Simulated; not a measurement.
All numbers below come from DFT PBE, scalar-relativistic, plane waves, PAW, and for the lanthanide a 4f-in-core norm-conserving potential. Settings: cutoff 690 eV, Γ-centred meshes spaced at most about 0.3 Å⁻¹, and about 0.25 Å⁻¹ or finer for metals (2π included), Gaussian smearing. No spin polarisation.

Each guess is relaxed in cell and atoms at zero pressure, on a coarse mesh first where it starts far from rest and then on a converged one. The steps can't lower the symmetry of the start, but it can rise. Energies are static (0 K, no zero-point motion).

Two unrelaxed guesses for Ho₄Pt:

A.

Space group Im-3m (No. 229). a = 6.492 Å, b = 6.492 Å, c = 6.492 Å, α = 90.00°, β = 90.00°, γ = 90.00°
```csv
atom,site,symmetry,x,y,z
Ho,8c,.-3m,0.2500,0.2500,0.2500
Pt,2a,m-3m,0.0000,0.0000,0.0000
```

B.

Space group Pm-3m (No. 221). a = 4.752 Å, b = 4.752 Å, c = 4.752 Å, α = 90.00°, β = 90.00°, γ = 90.00°
```json
{"atom": "Ho", "site": "1b", "symmetry": "m-3m", "x": "0.5000", "y": "0.5000", "z": "0.5000"}
{"atom": "Ho", "site": "3c", "symmetry": "4/mm.m", "x": "0.0000", "y": "0.5000", "z": "0.5000"}
{"atom": "Pt", "site": "1a", "symmetry": "m-3m", "x": "0.0000", "y": "0.0000", "z": "0.0000"}
```

Question: Do they relax into the same structure? If not, which is lower?

Answer: No. A ends lower, by 1.15 eV/atom. A: Im-3m at 27.4 Å³/atom → Im-3m at 30.5 Å³/atom; B: Pm-3m at 21.5 Å³/atom → Pm-3m at 29.8 Å³/atom. Counting all near atoms (those within 1.25 times the shortest distance at each site; a plus sign parts nearer from farther groups; a slash parts the counts of unlike sites), the end of A has Ho 2+6, Pt 8 and the end of B has Ho 2/6, Pt 12+8. End of A. Conventional cell: a = 6.732 Å. Around Ho lie 2 Pt at 2.91 Å and 6 Ho at 3.37 Å; Pt has 8 Ho at 2.91 Å. End of B. Conventional cell: a = 5.302 Å. Around Ho on a site of symmetry m-3m lie 6 Ho at 2.65 Å; Ho on a site of symmetry 4/mmm has 2 Ho at 2.65 Å, 4 Pt at 3.75 Å and 8 Ho at 3.75 Å; Pt has 12 Ho at 3.75 Å.

Ends held by symmetry can be saddle points. Spin–orbit coupling, which can matter for Pt, is left out.

The lanthanide is trivalent by construction, without f bands, f moments or other valences.
